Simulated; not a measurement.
All numbers below come from DFT PBE, scalar-relativistic, plane waves, PAW. Settings of the last relaxation (8-atom cell): 420 eV, 10×6×6 k points, Gaussian smearing of 0.02 eV, no spin polarisation.

Energies over the elements count from the elements' standard structures at the same level (O₂ as a molecule), with no fitted energy shifts.

Question: Give a relaxed trial structure of an orthorhombic semiconductor made of Mg, O and Zn, with a gap near 1.2 eV, a formation energy near −1.63 eV/atom and about 10 Å³ per atom, in a cell of 8 atoms. Its symmetry should be Pmmm (No. 47).

Answer: MgZn₃O₄, space group Pmmm (No. 47). Mg is surrounded by 6 O at 2.13–2.15 Å; Zn on a site of symmetry mm2 has 6 O at 2.15–2.16 Å; Zn on a site of symmetry mmm has 6 O at 2.15–2.18 Å; O on a site of symmetry mm2 has 2 Mg at 2.13 Å and 4 Zn at 2.15–2.18 Å; 2 more sites not described.

```
Mg Zn O
1.0
     3.05384    0.00000    0.00000
     0.00000    4.30883    0.00000
     0.00000    0.00000    6.09452
Mg Zn O
1 3 4
Direct
  0.50000 0.50000 0.00000
  0.00000 0.00000 0.75048
  0.00000 0.00000 0.24952
  0.50000 0.50000 0.50000
  0.00000 0.50000 0.24469
  0.00000 0.50000 0.75531
  0.50000 0.00000 0.00000
  0.50000 0.00000 0.50000
```

The volume per atom is 10.02 Å³ and the density is 5.89 g/cm³. The energy over the elements is −1.628 eV/atom. The gap on the 10×6×6 mesh of the 8-atom cell is 1.17 eV.

It was reached by relaxing an invented guess, and it needn't be the stable form of this composition. Other answers may fit too; this one was computed.

Kohn–Sham gaps at this level usually fall short of measured ones. A structure relaxed within its symmetry needn't be a true minimum. Another cell of MgZn3O4 relaxed alike, in P-43m, lies 90 meV/atom lower, so this cell isn't the stable form at this level.

Wall time of the runs with 8 atoms in the input, where recorded: PBE single point, 15 s; PBE cell relaxation (3 runs), 69 s to 2.5 min each. They ran on one thread of Intel Xeon at 2.5 GHz (Skylake/Cascade Lake). Launch command: `dft run input.yaml --threads 1 --pin off --max-ram 2560MiB --backend cpu --events-out ev --progress --plain --runs-dir out`. The times give a sense of scale, and aren't a controlled comparison. The hosts were shared with other jobs. The program was a development build.
